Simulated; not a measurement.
The calculation used DFT PBE, scalar-relativistic, plane waves, PAW. All cells share a 420 eV cutoff and Γ-centred k meshes spaced at most about 0.3 Å⁻¹ (about 0.25 or finer for metals, 2π included). No spin polarisation.

These are static total energies at zero pressure.

Question: Order these relaxed structures of Mg2ZnSe2S by energy, lowest first, with the energy over the lowest of them.
A. Space group P4/mmm (No. 123), tetragonal, a = 5.010 Å, c = 8.410 Å. Around Mg lie 1 Zn at 2.71 Å, 4 Se at 2.92 Å and 1 Mg at 2.99 Å; Zn is surrounded by 2 Mg at 2.71 Å; Se is surrounded by 2 S at 2.51 Å and 4 Mg at 2.92 Å; S is surrounded by 4 Se at 2.51 Å.
B. Space group R-3m (No. 166), trigonal, a = 3.987 Å, c = 30.672 Å. Around Mg lie 3 Se at 2.68 Å and 3 S at 2.74 Å; Zn has 2 Se at 2.26 Å; Se has 1 Zn at 2.26 Å and 3 Mg at 2.68 Å; around S lie 6 Mg at 2.74 Å.
C. Space group P-3m1 (No. 164), trigonal, a = 3.798 Å, c = 9.311 Å. Mg is surrounded by 3 S at 2.65 Å and 3 Se at 2.74 Å; Zn is surrounded by 6 Se at 2.67 Å; Se is surrounded by 3 Zn at 2.67 Å and 3 Mg at 2.74 Å; S is surrounded by 6 Mg at 2.65 Å.

Answer: C (0 meV/atom), B (89 meV/atom), A (994 meV/atom). Counting S or Se atoms around Mg and Zn (for each partner element, those within 1.25 times its shortest distance or 1.15 times the sum of covalent radii, where it is the nearest in units of that sum or under 1.3; the shortest distance is added where it exceeds 1.18 times the sum of covalent radii): C has Mg 6, Zn 6; B has Mg 6, Zn 2; A has Mg 4, Zn 8 from 4.9 Å. All come from invented guesses.

Cells relaxed within their symmetry can be saddle points. Some types were kept out of the candidates beforehand, so the set may lack a known form.
